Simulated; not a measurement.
Level of theory: DFT PBE, scalar-relativistic, plane waves, PAW. All cells share a 420 eV cutoff and Γ-centred k meshes spaced at most about 0.3 Å⁻¹ (about 0.25 or finer for metals, 2π included). No spin polarisation.

These are static total energies at zero pressure.

Question: Order these relaxed structures of In2PtSe5 by energy, lowest first, with the energy over the lowest of them.
A.

```xyz
8
Lattice="1.9525 1.1273 16.0470 -1.9525 1.1273 16.0470 0.0000 -2.2545 16.0470" Properties=species:S:1:pos:R:3 pbc="T T T"
In    0.0000    0.0000    9.9232
In    0.0000    0.0000   38.2178
Pt    0.0000    0.0000    0.0000
Se    0.0000    0.0000   24.0705
Se    0.0000    0.0000   43.4200
Se    0.0000    0.0000    4.7209
Se    0.0000    0.0000   33.3166
Se    0.0000    0.0000   14.8244
```

B.

```xyz
16
Lattice="2.6999 -6.7832 0.0000 2.6999 6.7832 0.0000 0.0000 0.0000 12.3398" Properties=species:S:1:pos:R:3 pbc="T T T"
In    2.6999   -4.6288    5.4056
In    2.6999   -4.6288    0.7643
In    2.6999    4.6288   11.5755
In    2.6999    4.6288    6.9342
Pt    2.6999    4.2031    3.0850
Pt    2.6999   -4.2031    9.2549
Se    2.6999    6.0567    4.7219
Se    2.6999    6.0567    1.4480
Se    2.6999    2.5359    4.9659
Se    2.6999    2.5359    1.2040
Se    2.6999   -6.0567   10.8918
Se    2.6999   -6.0567    7.6179
Se    2.6999   -2.5359   11.1358
Se    2.6999   -2.5359    7.3739
Se    2.6999   -3.0577    3.0850
Se    2.6999    3.0577    9.2549
```

Answer: A (0 meV/atom), B (142 meV/atom). Forms: A R-3m; B Cmcm. Counting Se atoms around In and Pt (those within 1.25 times the shortest such distance or 1.15 times the sum of covalent radii; a plus sign parts nearer from farther groups): A has In 3+3, Pt 6; B has In 6, Pt 4+2. Both come from invented guesses.

No dispersion correction is applied, so the spacing and binding between layers, chains or molecules are poorly described (R-3m), and this can change margins and order among such cells. These runs have no spin–orbit coupling, which can matter for Pt. Cells relaxed within their symmetry can be saddle points. Some types were kept out of the candidates beforehand, so the set may lack a known form.
